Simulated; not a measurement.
Consider the substitution at a C–Zn bond: diethylzinc + `BNB` → `BN(B)CC` + `C[CH2][ZnH]`.

Isolated molecules relaxed with PBE0-D4/def2-TZVP; ΔE leaves out vibrations. CBS: MP2 limit from def2 TZ/QZ plus the TZ coupled-cluster correction, frozen cores. DFT in def2-TZVPP. Scalar relativity is left out up to krypton. One conformer a species, not always the lowest.

Q: Is it downhill or uphill in electronic energy at CCSD(T)/CBS, and by how much? (Estimate.)

A: the program gave: Uphill: ΔE = +35.7 kJ/mol.

Q: What do these levels give: LDA (SPW92), revPBE-D4, r2SCANh-D4, BLYP, RPA@PBE/def2-TZVPP, HF/def2-TZVPP? (Best estimate.)

A: The calculation gave: LDA (SPW92) 25.5, revPBE-D4 28.8, r2SCANh-D4 34.0, BLYP 42.6, RPA@PBE/def2-TZVPP 28.6, HF/def2-TZVPP 26.8 kJ/mol.

Largest T1 diagnostic among the species: 0.013.

Leaving LDA and LC-ωPBE aside and taking each functional with its dispersion term where it has one, the values, not all of them listed here, spread over 12.3 kJ/mol, from B97M-V to B2PLYP. LDA lies −13.7 kJ/mol from PBE without D4. In def2-TZVPP, CCSD(T) changes the Hartree–Fock value by +4.9 kJ/mol (the triples alone add +0.1 kJ/mol) and MP2 by +10.8 kJ/mol.

Wall times of runs on species here: PBE0-D4/def2-TZVP vibrational analysis (4 runs), 24 s to 2.7 min each. They ran on 2 to 4 threads of various AMD EPYC and Arm Neoverse processors (where recorded), plus one NVIDIA H100 GPU for one of the runs. Some shared hosts and GPUs; development build.
